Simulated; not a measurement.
Cu Kα1 powder pattern (kinematic, no thermal factors).
```tsv
2θ (°)	relative intensity
17.88	4
23.45	4
25.14	100
26.96	2
29.65	4
33.41	2
34.65	3
36.03	11
36.21	19
38.14	14
43.44	1
43.60	2
47.97	25
50.09	1
52.01	19
54.91	20
55.89	1
57.41	1
57.80	1
61.43	5
61.55	14
66.42	9
66.81	1
70.18	7
70.99	1
73.44	12
75.86	3
81.50	1
81.61	6
82.79	4
```

The pattern is computed from a structure relaxed with the program, DFT PBE, scalar-relativistic, plane waves, PAW. No spin polarisation. Its elements are O, Ru, Ti.

**Question.** Give the structure.

**Answer.** Ti$_{3}$RuO$_{8}$.
Space group P-4m2 (No. 115). a = 3.790 Å, b = 3.790 Å, c = 9.914 Å, α = 90.00°, β = 90.00°, γ = 90.00°
| atom | site | symmetry | x | y | z |
| --- | --- | --- | --- | --- | --- |
| Ti | 2g | 2mm. | 0.0000 | 0.5000 | 0.2446 |
| Ti | 1b | -4m2 | 0.5000 | 0.5000 | 0.0000 |
| Ru | 1d | -4m2 | 0.0000 | 0.0000 | 0.5000 |
| O | 2e | 2mm. | 0.0000 | 0.0000 | 0.7080 |
| O | 2f | 2mm. | 0.5000 | 0.5000 | 0.2018 |
| O | 2g | 2mm. | 0.0000 | 0.5000 | 0.4497 |
| O | 2g | 2mm. | 0.5000 | 0.0000 | 0.9567 |

A pattern alone doesn't exclude other cells with like lines; this is the one computed.

It was reached by relaxing an invented guess, and it needn't be the stable form of this composition.

Wall time of the runs with 12 atoms in the input, where recorded: PBE cell relaxation, 80 s; PBE single point, 85 s. They ran on 4 threads of Arm Neoverse V1. The times give a sense of scale, and aren't a controlled comparison. The hosts were shared, so the times are rough. The program was a development build.
